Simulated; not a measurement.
**Energy ranking of HoAu₄ structures**

All numbers below come from DFT PBE, scalar-relativistic, plane waves, PAW, and for the lanthanide a 4f-in-core norm-conserving potential. All cells share a 690 eV cutoff and Γ-centred k meshes spaced at most about 0.3 Å⁻¹ (about 0.25 or finer for metals, 2π included). No spin polarisation.

Energies over the elements count from the elements' standard structures at the same level, with no fitted energy shifts.

All energies are static (0 K, no zero-point motion). Larger cells and other orderings weren't all tried, so the list isn't exhaustive. These runs have no spin–orbit coupling, which can matter for Au.

Invented guesses and database cells were relaxed alike, and ends that match in structure were merged. ΔE counts from the first row. Coordination counts all near atoms (those within 1.25 times the shortest distance at each site; a plus sign parts nearer from farther groups; a slash parts the counts of unlike sites). The ends were matched against large subsets of the Crystallography Open Database and the Materials Project, so a missing match doesn't prove that a structure is unreported.

| # | reached from | type and space group | atoms | Å³/atom | coordination | ΔE (meV/atom) | gap on mesh (eV) | in databases |
| --- | --- | --- | --- | --- | --- | --- | --- | --- |
| 1 | a cell as deposited in COD | I4/m (No. 87) | 5 | 19.3 | Ho 12, Au 12 | 0 | 0.00 | COD |
| 2 | CrB4 type (Immm) | Immm (No. 71) | 5 | 22.4 | Ho 12, Au 5+3 | 149 | 0.00 | no match |
| 3 | YbGa4 type (C2/m), changed on relaxing | I4/mmm (No. 139) | 5 | 21.1 | Ho 8, Au 8/9 | 164 | 0.00 | no match |

The lowest: Space group I4/m (No. 87), tetragonal, a = 6.774 Å, c = 4.215 Å. Ho has 12 Au at 3.01–3.03 Å and 2 Ho at 4.21 Å; Au is surrounded by 9 Au at 3.00–3.03 Å and 3 Ho at 3.01–3.03 Å. Its energy over the elements is −0.62 eV/atom. It is a structure that the Crystallography Open Database (COD) lists.

```
Ho Au
1.0
    -3.38695    3.38695    2.10742
     3.38695   -3.38695    2.10742
     3.38695    3.38695   -2.10742
Ho Au
1 4
Cartesian
  0.0000 0.0000 0.0000
  1.3497 4.0593 0.0000
  0.6723 2.0373 2.1074
  2.0373 -0.6723 2.1074
  2.7146 1.3497 0.0000
```

The second: Space group Immm (No. 71), orthorhombic, a = 4.855 Å, b = 5.477 Å, c = 8.427 Å. Ho has 12 Au at 3.12–3.13 Å; Au is surrounded by 5 Au at 2.73–2.81 Å and 3 Ho at 3.12–3.13 Å. Counting all near atoms, the first has Ho 12, Au 12 and the second has Ho 12, Au 5+3. Cells relaxed within their symmetry can be saddle points. Some types were kept out of the candidates beforehand, so the set may lack a known form.

The lanthanide is trivalent by construction, without f bands, f moments or other valences. The reference runs of the other elements, and any phases without the lanthanide, used 420 eV, which shifts energies against them by under 10 meV/atom. The lanthanide's reference is the lowest of its hcp, dhcp and fcc cells.
